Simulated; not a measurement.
# ZrGeS in the PbFCl-type structure

Computed with an electronic-structure code (plane waves, PAW, 420 eV cutoff): PBE with spin–orbit coupling, two-component spinors, Γ-centred 8×8×4 mesh, 0.05 eV Gaussian smearing; PAW files: the program's generated set soft_2.

```
Zr Ge S
1.0
     3.64882    0.00000    0.00000
     0.00000    3.64882    0.00000
     0.00000    0.00000    8.08846
Zr Ge S
2 2 2
Direct
  0.50000 0.00000 0.27591
  0.00000 0.50000 0.72409
  0.00000 0.00000 0.00000
  0.50000 0.50000 0.00000
  0.50000 0.00000 0.62111
  0.00000 0.50000 0.37889
```

The start was a prototype's sites filled with these elements; the Crystallography Open Database holds the compound in this structure.

Cell and atoms are those of this level's equilibrium.

The cell has space group P4/nmm (read at 0.01 Å). In it the stress is -0.01, -0.01, -0.01, 0.00, 0.00, 0.00 GPa and the largest force component 0.006 eV/Å. Each change below starts from this cell, without further relaxation. Stress is in GPa, positive in compression, in the order xx, yy, zz, yz, xz, xy; energies are counted from the cell above and are free energies with the smearing's entropy, which match forces and stress in a metal.

Question: What happens when atom 2 (Zr) is moved by 0.08 Å along y?

Answer: The energy changes by 22.8 meV per cell, and the force on it along the shift is -0.575 eV/Å (−F/u = 7.18 eV/Å²). Stress: 0.11, 0.18, 0.10, 0.44, 0.00, 0.00.
```
atom  Fx (eV/Å)      Fy      Fz
 Zr1      0.000   0.028  -0.003
 Zr2      0.000  -0.575  -0.005
 Ge3      0.000   0.188   0.021
 Ge4      0.000   0.006   0.002
  S5      0.000   0.340  -0.011
  S6      0.000   0.014  -0.004
```

Question: What stress follows from an engineering strain of -2 % in xx, atoms carried along?

Answer: 4.78, 1.62, 1.33, 0.00, 0.00, 0.00 GPa; the energy changes by 31.4 meV per cell.
```tsv
atom	Fx (eV/Å)	Fy	Fz
Zr1	0.000	0.000	-0.051
Zr2	0.000	0.000	0.051
Ge3	0.000	0.000	-0.039
Ge4	0.000	0.000	0.039
S5	0.000	0.000	-0.036
S6	0.000	0.000	0.036
```
The change of the stress over the strain gives a clamped-atom stiffness of about 239 GPa for this component, a secant value that lies under the elastic constant in tension and over it in compression, by several per cent for each per cent of strain.
In a harmonic crystal the energy would rise by V(½Cε² − σ₀ε), with σ₀ the stress of the unstrained cell, = 32.1 meV, which matches.

The restoring force on the displaced Zr follows the bond directions. Nearly all of the reaction falls on S5 and Ge3, whose bonds to this Zr have a component along y. Ge4 and the apical S6 barely respond, because their bonds lie perpendicular to the shift and are only bent. S5 takes more than Ge3 largely because four Zr–S contacts share the load against two Zr–Ge contacts. Per contact the two are similar, which suggests that Zr–Ge bonding is a real part of the framework, not a weak link between a Ge net and a ZrS slab.

Compression along x shortens the Zr–Ge contacts on one side of each Ge atom, so the two Ge atoms are pushed in opposite directions and the square net tends to buckle. Zr and its near-planar S neighbours are likewise driven apart along z. These forces are small, so internal relaxation would probably soften this stiffness only modestly. Because the Zr shift repeats in every cell, its curvature says nothing about stability against modulations with longer periods.

Time and hardware: 3 timed runs behind this (inputs of 6 atoms) needed 50 s to 4.4 min of wall time each, on 4 threads of Arm Neoverse V1. Launch command: `dft run input.yaml --threads 4 --pin off --max-ram 7168MiB --backend cpu --events-out ev --progress --plain --runs-dir out`. The hosts were shared, so the times are rough. The program was a development build.
